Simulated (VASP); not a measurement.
Here is a VASP 6.6.1 calculation.

File INCAR:

```
SYSTEM = F
PREC = Accurate
ENCUT = 520
EDIFF = 1E-6
ISMEAR = 0
SIGMA = 0.01
LREAL = .False.
LASPH = .True.
NELM = 80
ALGO = Normal
ISIF = 2
LWAVE = .False.
LCHARG = .True.
GGA = PE
LELF = .True.
```

The input KPOINTS:

```
regular mesh
0
Gamma
  1 1 1
  0 0 0
```

POSCAR

```
F
1.0
   11.0000000000      0.0000000000      0.0000000000
    0.0000000000     10.0000000000      0.0000000000
    0.0000000000      0.0000000000     10.0000000000
F
2
Direct
    0.4481000000      0.5233400000      0.4739000000
    0.5542636400      0.4808600000      0.5329000000
```

Potentials or basis: VASP PAW PBE potentials, release 64 (F).

Command:

```console
$ cat potpaw_PBE.64/F/POTCAR > POTCAR
$ mpirun -np 1 vasp_gam > vasp.out
```

(1) Estimate the largest force.

(2) Estimate the gap between the frontier levels.

Answers

(1) 1.972 eV/Å.

(2) 4.04 eV.

Run time: the VASP run behind this (2 atoms in its input) took 44 s of wall time on one MPI rank of AMD EPYC 9R45 (Zen 5). The host was shared, so the time is rough.
